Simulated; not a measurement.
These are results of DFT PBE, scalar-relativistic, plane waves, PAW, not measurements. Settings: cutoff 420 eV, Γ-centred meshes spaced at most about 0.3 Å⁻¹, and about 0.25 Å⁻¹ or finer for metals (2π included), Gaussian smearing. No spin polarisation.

Temperature and zero-point effects are left out.

Two relaxed structures of HfTi2Ge3:

A.

```
Hf Ti Ge
1.0
     5.51714   -4.90336    0.00000
     5.51714    4.90336    0.00000
     0.00000    0.00000    3.77092
Hf Ti Ge
2 4 6
Direct
  0.14017 0.85983 0.25000
  0.85983 0.14017 0.75000
  0.47612 0.19575 0.25000
  0.19575 0.47612 0.75000
  0.52388 0.80425 0.75000
  0.80425 0.52388 0.25000
  0.41151 0.58849 0.25000
  0.58849 0.41151 0.75000
  0.27021 0.08086 0.75000
  0.08086 0.27021 0.25000
  0.72979 0.91914 0.25000
  0.91914 0.72979 0.75000
```

B.

```
Hf Ti Ge
1.0
     1.84818   -4.90826    0.00000
     1.84818    4.90826    0.00000
     0.00000    0.00000   11.27194
Hf Ti Ge
2 4 6
Direct
  0.14560 0.85440 0.25000
  0.85440 0.14560 0.75000
  0.13695 0.86305 0.91426
  0.86305 0.13695 0.08574
  0.86305 0.13695 0.41426
  0.13695 0.86305 0.58574
  0.59803 0.40197 0.42328
  0.40197 0.59803 0.57672
  0.40197 0.59803 0.92328
  0.59803 0.40197 0.07672
  0.41646 0.58354 0.25000
  0.58354 0.41646 0.75000
```

Task: Which placement of the atoms is lower in energy, and by how much?

Result: They are level within the accuracy (5 meV/atom apart, with A the lower in these runs). The two share one framework of sites and differ in which element sits where. A has space group Cmcm (No. 63), 17.0 Å³/atom and no gap on its mesh; B has space group Cmcm (No. 63), 17.0 Å³/atom and no gap. Counting Ge atoms around Hf and Ti (those within 1.25 times the shortest such distance or 1.15 times the sum of covalent radii; a plus sign parts nearer from farther groups), A has Hf 5+2, Ti 7 and B has Hf 7, Ti 5+2. A and B both hold Ge–Ge chains. Both come from invented guesses.

For metals, differences of a few meV/atom aren't resolved. These runs have no spin–orbit coupling, which can matter for Hf.
